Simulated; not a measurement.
Theory: DFT PBE, scalar-relativistic, plane waves, PAW. Settings: cutoff 420 eV, Γ-centred meshes spaced at most about 0.3 Å⁻¹ (2π included), Gaussian smearing. No spin polarisation.

Each guess is relaxed in cell and atoms at zero pressure, on a coarse mesh first where it starts far from rest and then on a converged one. The steps can't lower the symmetry of the start, but it can rise. Energies are static (0 K, no zero-point motion).

Two unrelaxed guesses for Y2Al3N5:

A.

```cif
data_structure
_symmetry_space_group_name_H-M 'I4/mmm'
_symmetry_Int_Tables_number 139
_cell_length_a 3.4548
_cell_length_b 3.4548
_cell_length_c 24.4289
_cell_angle_alpha 90.000
_cell_angle_beta 90.000
_cell_angle_gamma 90.000
_cell_volume 291.57
loop_
_atom_site_label
_atom_site_type_symbol
_atom_site_symmetry_multiplicity
_atom_site_Wyckoff_symbol
_atom_site_fract_x
_atom_site_fract_y
_atom_site_fract_z
_atom_site_occupancy
Y1 Y 4 e 0.50000 0.50000 0.30000 1
Al1 Al 4 e 0.00000 0.00000 0.40000 1
Al2 Al 2 a 0.00000 0.00000 0.00000 1
N1 N 4 e 0.50000 0.50000 0.40000 1
N2 N 2 b 0.50000 0.50000 0.00000 1
N3 N 4 e 0.50000 0.50000 0.20000 1
```

B.

```cif
data_structure
_symmetry_space_group_name_H-M 'I4/mmm'
_symmetry_Int_Tables_number 139
_cell_length_a 3.4548
_cell_length_b 3.4548
_cell_length_c 24.4289
_cell_angle_alpha 90.000
_cell_angle_beta 90.000
_cell_angle_gamma 90.000
_cell_volume 291.57
loop_
_atom_site_label
_atom_site_type_symbol
_atom_site_symmetry_multiplicity
_atom_site_Wyckoff_symbol
_atom_site_fract_x
_atom_site_fract_y
_atom_site_fract_z
_atom_site_occupancy
Y1 Y 4 e 0.50000 0.50000 0.40000 1
Al1 Al 2 b 0.50000 0.50000 0.00000 1
Al2 Al 4 e 0.50000 0.50000 0.20000 1
N1 N 2 a 0.00000 0.00000 0.00000 1
N2 N 4 e 0.50000 0.50000 0.10000 1
N3 N 4 e 0.00000 0.00000 0.20000 1
```

Question: Do they relax into the same structure? If not, which is lower?

Answer: No. A ends lower, by 121 meV/atom. A: I4/mmm at 14.6 Å³/atom → I4/mmm at 11.5 Å³/atom; B: I4/mmm at 14.6 Å³/atom → I4/mmm at 11.6 Å³/atom. Counting N atoms around Al and Y (those within 1.25 times the shortest such distance or 1.15 times the sum of covalent radii, 1.27 where that leaves under three; a plus sign parts nearer from farther groups; the shortest distance is added where it exceeds 1.18 times the sum of covalent radii; a slash parts the counts of unlike sites), the end of A has Y 5+1, Al 1+1+4/2+4 and the end of B has Y 6, Al 1+5/6 from 2.3 Å. End of A. Conventional cell: a = 3.278 Å, c = 21.466 Å. Y has 5 N at 2.21–2.32 Å, 1 N at 2.64 Å and 4 Al at 3.17 Å; Al on a site of symmetry 4mm is surrounded by 1 N at 1.91 Å, 1 N at 2.10 Å, 4 N at 2.32 Å, 4 Al at 3.00 Å and 4 Y at 3.17 Å; N on a site of symmetry 4mm is surrounded by 1 Al at 1.86 Å, 1 Y at 2.21 Å and 4 Al at 2.32 Å; 3 more sites not described. End of B. Conventional cell: a = 3.248 Å, c = 21.907 Å. Around Y lie 6 N at 2.28–2.30 Å, 8 Al at 3.17–3.25 Å and 4 Y at 3.25 Å; around Al on a site of symmetry 4/mmm lie 6 N at 2.27–2.30 Å, 8 Y at 3.25 Å and 4 Al at 3.25 Å; N on a site of symmetry 4/mmm has 2 Y at 2.30 Å and 4 Al at 2.30 Å; 3 more sites not described.

Ends held by symmetry can be saddle points.
